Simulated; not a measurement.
All numbers below come from an electronic-structure code, DFT PBE, scalar-relativistic, plane waves, PAW. All cells share a 420 eV cutoff and Γ-centred k meshes spaced about 0.3 Å⁻¹ or finer (0.25 for metals, 2π included). No spin polarisation.

Temperature and zero-point effects are left out.

Two forms of La4Hf2O were relaxed alike.

A.

```xyz
7
Lattice="3.5160 0.0000 0.0000 -1.7580 3.0450 0.0000 0.0000 0.0000 17.7402" Properties=species:S:1:pos:R:3 pbc="T T T"
La    1.7580    1.0150   16.2266
La    0.0000    2.0300    1.5137
La    0.0000    0.0000   12.8066
La    0.0000    0.0000    4.9336
Hf    1.7580    1.0150   10.0396
Hf    0.0000    2.0300    7.7007
O     0.0000    0.0000    0.0000
```

B.

```xyz
7
Lattice="1.7625 1.0176 17.7756 -1.7625 1.0176 17.7756 0.0000 -2.0352 17.7756" Properties=species:S:1:pos:R:3 pbc="T T T"
La    0.0000    0.0000   34.0384
La    0.0000    0.0000   19.2884
La    0.0000    0.0000   48.3374
La    0.0000    0.0000    4.9895
Hf    0.0000    0.0000   10.0578
Hf    0.0000    0.0000   43.2691
O     0.0000    0.0000    0.0000
```

Question: Which would you expect to be lower, and how large is the difference?

Answer: B is lower, by 23 meV/atom. A has space group P-3m1 (No. 164), 27.1 Å³/atom and no gap on its mesh; B has space group R-3m (No. 166), 27.3 Å³/atom and no gap. In A, La on its first site is surrounded by 3 O at 2.53 Å, 9 La at 3.52–3.64 Å and 3 La at 3.98 Å; Hf has 3 Hf at 3.10 Å, 3 La at 3.43 Å and 6 Hf at 3.52 Å; O is surrounded by 6 La at 2.53 Å; 1 more site not described. In B, La on its first site is surrounded by 3 O at 2.54 Å, 9 La at 3.53–3.65 Å and 3 La at 4.03 Å; around Hf lie 3 Hf at 3.10 Å, 3 La at 3.40 Å and 6 Hf at 3.53 Å; around O lie 6 La at 2.54 Å; 1 more site not described. Both come from trial cells of a structure search, whose lowest cell (P4/mmm, 26.8 Å³/atom) lies 16 meV/atom below the lower of the two.

For metals, differences of a few meV/atom aren't resolved. These runs have no spin–orbit coupling, which can matter for Hf. A magnetic state wasn't ruled out in cells without spin, among them P-3m1, R-3m. Cells relaxed within their symmetry can be saddle points. Some types were kept out of the candidates beforehand, so the set may lack a known form.

B's advantage comes from stacking rather than from different local bonding. Both cells are close-packed metal layers with oxygen in La₆ octahedra between two La layers and Hf gathered in a double layer, and their La–O and Hf–Hf distances nearly coincide. In B the Hf layers have hcp-like surroundings and the La layers fcc-like ones; in A the Hf layers are fcc-like and the inner La layers hcp-like. Since elemental Hf favours hcp, its d-band bonding probably accounts for much of the 23 meV/atom. Denser packing does not, as B is slightly the larger cell.

The shared layer mesh also strains both forms: Hf is stretched in the plane to 3.52–3.53 Å and compensates with short 3.10 Å contacts across the double layer, while La is compressed laterally. B is therefore the better of two strained stackings, not the ground state, since the P4/mmm cell lies lower still. Because La and Hf scarcely mix as metals, separation into Hf, La and a lanthanum oxide is a likely competitor that this comparison doesn't test.

Time and hardware: 3 of the runs behind this (PBE cell relaxation; inputs of 7 atoms) took 3.2 to 24 min of wall time each, on one thread of Intel Xeon at 2.7 GHz. Launch command: `dft run input.yaml --threads 1 --pin off --max-ram 2560MiB --backend cpu --events-out ev --progress --plain --runs-dir out`. The hosts were shared with other jobs. The program was a development build.
